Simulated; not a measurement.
This is a relaxation of cell and atoms with the program on Ga₂PN, ordered on the zincblende lattice (R3m) with 8 atoms a cell; the level of theory is PBE. The start is a rough guess from atomic radii.

Input file:
```yaml
crystal:
  lattice:
    - [1.6636526085, 0.9605102813, 10.8669333333]
    - [-1.6636526085, 0.9605102813, 10.8669333333]
    - [0.0, -1.9210205627, 10.8669333333]
  atoms:
    - { symbol: "N", position: [0.0, 0.0, 0.0] }
    - { symbol: "N", position: [0.75, 0.75, 0.75] }
    - { symbol: P, position: [0.5, 0.5, 0.5] }
    - { symbol: P, position: [0.25, 0.25, 0.25] }
    - { symbol: Ga, position: [0.6875, 0.6875, 0.6875] }
    - { symbol: Ga, position: [0.4375, 0.4375, 0.4375] }
    - { symbol: Ga, position: [0.1875, 0.1875, 0.1875] }
    - { symbol: Ga, position: [0.9375, 0.9375, 0.9375] }
kpoints:
  mp_grid: { grid: [8, 8, 8] }
hamiltonian:
  xc: pbe
scf:
  occupations: { method: fermi_dirac, width: 0.02 }
relax:
  f_tol: 0.005
  cell: {}
```

Run as `dft run input.yaml --threads 4 --pin off --max-ram 6451MiB --backend cpu --events-out ev --progress --plain --runs-dir out`. It took 78 s on 4 threads of Arm Neoverse V2, on a shared host, load about 1.3 per core; peak host memory 0.61 GiB.

Main lines of the log:
```
Pseudopotential: N, paw, valence charge 5, recommended cutoff 420 eV (normal)
Pseudopotential: P, paw, valence charge 5, recommended cutoff 420 eV (normal)
Pseudopotential: Ga, paw, valence charge 13, recommended cutoff 420 eV (normal)
Functional definition: PBE
Crystal: 8 atoms, lattice volume = 104.189 Å³
Basis set: ecut = 420 eV, 2065 PW (Γ), FFT grids on a1−a3, a2−a3, a3
Bands: 44, of which v1, the nominal top of the filled ones, is band 36 counted from 1 (35 counted from 0)
Symmetry: 6 space group operations
Space group: R3m (ITA 160)
k-points: 65 of 512 (time reversal used)
SCF iter   1: HF=-17408.285301 eV  Δρ=3.50e-3  dr2=5.78e-2
SCF iter   2: HF=-17408.279552 eV  Δρ=1.89e-3  dr2=1.25e-2
SCF iter   3: HF=-17408.277314 eV  Δρ=6.24e-4  dr2=1.13e-3
SCF iter   4: HF=-17408.277040 eV  Δρ=3.45e-4  dr2=1.70e-4
SCF iter   5: HF=-17408.276991 eV  Δρ=1.30e-4  dr2=2.91e-5
SCF iter   6: HF=-17408.276992 eV  Δρ=4.05e-5  dr2=1.79e-6
SCF iter   7: HF=-17408.276992 eV  Δρ=2.10e-5  dr2=3.64e-7
SCF iter   8: HF=-17408.276992 eV  Δρ=7.20e-6  dr2=5.48e-8
SCF 1 converged in 8 iterations: F = -17408.276992 eV  dr2 = 5.48e-8
relax step 1: F+E_penalty+E_count = -17408.27699204 eV  max|allowed force component| = 5.728e0 eV/Å  Δτ_max = 0.0000 Å  P = +42.985 GPa  Ω = 104.189 Å³
SCF 2 converged in 9 iterations: F = -17411.994878 eV  dr2 = 1.48e-7
relax step 2: F+E_penalty+E_count = -17411.99487780 eV  max|allowed force component| = 2.349e0 eV/Å  Δτ_max = 0.1949 Å  P = +13.707 GPa  Ω = 117.164 Å³
SCF 3 converged in 8 iterations: F = -17412.799861 eV  dr2 = 2.36e-7
relax step 3: F+E_penalty+E_count = -17412.79986090 eV  max|allowed force component| = 4.540e-1 eV/Å  Δτ_max = 0.1788 Å  P = +3.117 GPa  Ω = 124.140 Å³
SCF 4 converged in 7 iterations: F = -17412.872725 eV  dr2 = 1.96e-7
relax step 4: F+E_penalty+E_count = -17412.87272504 eV  max|allowed force component| = 1.958e-1 eV/Å  Δτ_max = 0.0415 Å  P = +0.540 GPa  Ω = 127.197 Å³
SCF 5 converged in 6 iterations: F = -17412.877168 eV  dr2 = 8.43e-8
relax step 5: F+E_penalty+E_count = -17412.87716765 eV  max|allowed force component| = 9.097e-2 eV/Å  Δτ_max = 0.0096 Å  P = -0.031 GPa  Ω = 127.854 Å³
SCF 6 converged in 6 iterations: F = -17412.877592 eV  dr2 = 2.53e-9
relax step 6: F+E_penalty+E_count = -17412.87759173 eV  max|allowed force component| = 1.854e-2 eV/Å  Δτ_max = 0.0040 Å  P = +0.047 GPa  Ω = 127.820 Å³
SCF 7 converged in 6 iterations: F = -17412.877567 eV  dr2 = 2.53e-10
relax step 7: F+E_penalty+E_count = -17412.87756744 eV  max|allowed force component| = 3.252e-3 eV/Å  Δτ_max = 0.0008 Å  P = -0.008 GPa  Ω = 127.861 Å³
SCF 8 converged in 9 iterations: F = -17412.961718 eV  dr2 = 7.11e-12
relax step 8: F+E_penalty+E_count = -17412.96171839 eV  max|allowed force component| = 1.110e-2 eV/Å  Δτ_max = 0.0000 Å  P = +0.823 GPa  Ω = 127.861 Å³  (SCF on a basis re-selected at this cell)
SCF 9 converged in 6 iterations: F = -17412.963029 eV  dr2 = 5.61e-8
relax step 9: F+E_penalty+E_count = -17412.96302899 eV  max|allowed force component| = 9.768e-3 eV/Å  Δτ_max = 0.0023 Å  P = +0.015 GPa  Ω = 128.867 Å³
SCF 10 converged in 6 iterations: F = -17412.963020 eV  dr2 = 9.46e-11
relax step 10: F+E_penalty+E_count = -17412.96301989 eV  max|allowed force component| = 1.700e-3 eV/Å  Δτ_max = 0.0005 Å  P = +0.001 GPa  Ω = 128.881 Å³
SCF 11 converged in 6 iterations: F = -17412.964279 eV  dr2 = 1.05e-11
relax step 11: F+E_penalty+E_count = -17412.96427859 eV  max|allowed force component| = 1.751e-3 eV/Å  Δτ_max = 0.0000 Å  P = -0.000 GPa  Ω = 128.881 Å³  (SCF on a basis re-selected at this cell)
Free energy (F): -17412.964279 eV
Internal energy: -17412.963493 eV  (E = F + TS)
E sigma→0 (E₀):  -17412.963886 eV
Entropy (-TS):   -0.000786 eV (-0.098 meV/atom)
Fermi energy:    8.764302 eV
--- Forces (eV/Å), atoms counted from 1 ---
  atom   1  N       0.00000      0.00000      0.00012
  atom   2  N       0.00000      0.00000      0.00162
  atom   3  P       0.00000      0.00000      0.00128
  atom   4  P       0.00000      0.00000    -0.00009
  atom   5  Ga      0.00000      0.00000    -0.00051
  atom   6  Ga      0.00000      0.00000    -0.00175
  atom   7  Ga      0.00000      0.00000      0.00021
  atom   8  Ga      0.00000      0.00000    -0.00088
--- Stress (GPa, compression-positive) ---
        0.000361       0.000000       0.000000
        0.000000       0.000361       0.000000
        0.000000       0.000000      -0.002019
  P = ⅓ Tr σ = -0.0004 GPa (-0.004 kbar)
--- Relaxed structure (9 steps of the walk, 9 accepted, 2 SCFs on fresh bases) ---
  F+E_penalty+E_count = -17412.96427859 eV   max|allowed force component| = 1.751e-3 eV/Å
  cell:  # Å, volume = 128.8806 Å³
    - [1.780792, 1.028141, 11.731953]
    - [-1.780792, 1.028141, 11.731953]
    - [0.000000, -2.056282, 11.731953]
  atoms:
    - { symbol: N, position: [0.005318, 0.005318, 0.005318] }
    - { symbol: N, position: [0.743828, 0.743828, 0.743828] }
    - { symbol: P, position: [0.494036, 0.494036, 0.494036] }
    - { symbol: P, position: [0.254718, 0.254718, 0.254718] }
    - { symbol: Ga, position: [0.688005, 0.688005, 0.688005] }
    - { symbol: Ga, position: [0.426560, 0.426560, 0.426560] }
    - { symbol: Ga, position: [0.188133, 0.188133, 0.188133] }
    - { symbol: Ga, position: [0.949401, 0.949401, 0.949401] }
```

The walk took 9 steps, besides SCFs solved again on a fresh basis, and changed the volume by +23.7 %. The last SCF, on a fresh basis, lies 586 meV an atom below the first. At the end: space group R3m (No. 160), trigonal; a = 3.562 Å, c = 35.196 Å in the conventional setting, 16.11 Å³ an atom. Around N lie 4 Ga at 1.97–2.13 Å; around N lie 4 Ga at 1.96–2.13 Å; around P lie 4 Ga at 2.27–2.37 Å; around P lie 4 Ga at 2.28–2.34 Å; around Ga lie 4 N at 1.96–2.13 Å; around Ga lie 3 N at 2.13 Å and 1 P at 2.37 Å; around Ga lie 4 P at 2.27–2.34 Å; around Ga lie 1 N at 1.97 Å and 3 P at 2.28 Å.

The calculation is spin-unpolarised, and the structure need not be a phase that has been made.
